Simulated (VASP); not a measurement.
# Hf: convergence, self-consistent run

Hf, P-1 (no. 2), 2 atoms in the cell. PBE; PAW potentials Hf_pv (PBE set). VASP 6.6.1. The atoms are moved at random off their ideal places.

Wanted: energy within 1 meV/atom; forces within 0.005 eV/Å; pressure within 0.1 GPa.

POSCAR:
```
Hf
1.0
    3.1967000000      0.0000000000      0.0000000000
   -1.5983500000      2.7684234083      0.0000000000
    0.0000000000      0.0000000000      5.0578000000
Hf
2
Direct
    0.6566540000      0.3281700000      0.7511400000
    0.3323080000      0.6619140000      0.2498580000
```

## FFT grids and symmetry tolerance typed by hand

| FFT grids and symmetry tolerance typed by hand | Energy less reference (meV/atom) | Forces, largest deviation (eV/Å) | Pressure (GPa) | SCF iterations | Time (s) |
|---|---|---|---|---|---|
| default | 0.0 | 0.0000 | 0.47 | 12 | 58 |
| NGX, NGY, NGZ = 28, 28, 44 | 0.0 | 0.0001 | 0.47 | 12 | 112 |
| NGX, NGY, NGZ = 18, 18, 28 | 0.0 | 0.0001 | 0.47 | 12 | 33 |
| NGX, NGY, NGZ = 14, 14, 22 | 0.0 | 0.0003 | 0.47 | 12 | 21 |
| NGX, NGY, NGZ = 12, 12, 20 | -0.1 | 0.0003 | 0.47 | 12 | 18 |
| NGXF, NGYF, NGZF = 32, 32, 50 | 0.0 | 0.0001 | 0.47 | 12 | 47 |
| NGXF, NGYF, NGZF = 64, 64, 100 | 0.0 | 0.0001 | 0.47 | 12 | 50 |
| SYMPREC = 0.001 | 0.0 | 0.0000 | 0.47 | 12 | 46 |
| SYMPREC = 1e-08 | 0.0 | 0.0000 | 0.47 | 12 | 45 |
| EWALD_CUTOFF = 2.0 | -3505.6 | 0.2542 | -15.93 | 12 | 52 |
| EWALD_CUTOFF = 8.0 | 0.0 | 0.0000 | 0.48 | 12 | 52 |

Chosen: default; NGX, NGY, NGZ = 12, 12, 20 would be accurate enough too and is faster here.

## The input

INCAR:
```
SYSTEM = Hf
ALGO = Normal ; EDIFF = 1E-7
ENCUT = 400 ; ISIF = 2
ISMEAR = 1 ; LASPH = .True.
LCHARG = .False. ; LREAL = .False.
LWAVE = .False. ; NELM = 100
PREC = Accurate ; SIGMA = 0.1
```

KPOINTS:
```
k-points
0
Gamma
  8 8 5
```

Commands:
```
cat potpaw_PBE.64/Hf_pv/POTCAR > POTCAR
mpirun -np 1 vasp_std > vasp.out
```

The chosen input took VASP 6.6.1 58 s on 1 core (Intel Xeon Platinum 8259CL @ 2.50GHz (Skylake/Cascade Lake)), a shared host.

## An input that fails: an FFT grid typed too coarse

It runs to its end, but against the unchanged starting input it is off by 163.5 meV/atom in the energy, 0.0388 eV/Å in the forces, 4.85 GPa in the pressure.

Changes against the starting input:
```
+ NGX = 8
+ NGY = 8
+ NGZ = 12
```
